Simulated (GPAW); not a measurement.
CrN in GPAW: convergence with smearing width (eV)

Input of the first run (smearing width (eV) 0.5); the others differ in this setting and in those tied to it:

File run.py:

```python
from ase import Atoms
from ase.dft.bandgap import bandgap
from ase.io import write
from ase.units import GPa
from gpaw import GPAW, PW

atoms = Atoms(['Cr', 'N'],
              cell=[[2.50869, 0.0, 0.0],
                    [0.0, 2.50869, 0.0],
                    [0.0, 0.0, 2.50869]],
              scaled_positions=[[0.5, 0.5, 0.5],
                                [0.0, 0.0, 0.0]],
              pbc=True)
atoms.set_initial_magnetic_moments([3.0, 0.0])

calc = GPAW(mode=PW(800),
            xc='MGGA_X_R2SCAN+MGGA_C_R2SCAN',
            kpts={'size': (8, 8, 8), 'gamma': True},
            occupations={'name': 'methfessel-paxton', 'width': 0.5, 'order': 1},
            nbands=15,
            convergence={'density': 1e-05, 'energy': 1e-05},
            maxiter=100,
            txt='gpaw.txt')
atoms.calc = calc
energy = atoms.get_potential_energy()
forces = atoms.get_forces()
stress = atoms.get_stress()
calc.write('gs.gpw')
write('result.traj', atoms)
print(f'Energy: {energy:.6f} eV')
print('Forces (eV/A):')
print(forces.round(4))
print('Stress (GPa):', (stress / GPa).round(3))
print('Moments:', calc.get_magnetic_moments().round(3))
print('Fermi level:', round(calc.get_fermi_level(), 4), 'eV')
print(f'Gap: {bandgap(calc)[0]:.4f} eV, direct: {bandgap(calc, direct=True)[0]:.4f} eV')
```

Potentials or basis: GPAW PAW data sets (gpaw-data 1.2.1), pw.

Launch:

```bash
$ OMP_NUM_THREADS=1 python run.py
```

The cell was built by a generator and needn't be a form met in nature.

Hardware: 1 thread of Arm Neoverse V2, on a shared host.

```csv
smearing width (eV),"energy less the tightest run, at zero smearing (meV/atom)",pressure (GPa),largest site moment (μB),SCF cycles,CPU time (s),peak memory (GiB)
0.5,-0.92,-1.39,1.30,16,77,0.24
0.3,-1.02,-1.69,1.28,16,76,0.24
0.2,-0.82,-2.29,1.22,19,87,0.24
0.15,-1.04,-2.68,1.19,25,110,0.24
0.1,not converged,-,-,-,-,-
0.05,0.05,-0.35,1.41,18,81,0.24
0.025,0.00,-0.39,1.41,22,100,0.24
0.01,timed out after 360 s,-,-,-,-,-
```

Against the tightest run, the energy stays within 1 meV/atom from 0.05 on; the pressure stays within 0.1 GPa from 0.05 on; the largest site moment stays within 0.02 μB from 0.05 on. Narrower smearing needs a denser k mesh, so at a fixed mesh the narrowest width isn't the most accurate. The tightest run that finished is the yardstick and may itself not be fully converged.

Caveat, for the tightest run too: this smearing can pin the Fermi level at a band edge; the PAW data sets were made with another functional, which shifts forces and pressure a little; a cell with one magnetic atom can't hold antiferromagnetic order, which such compounds often take.
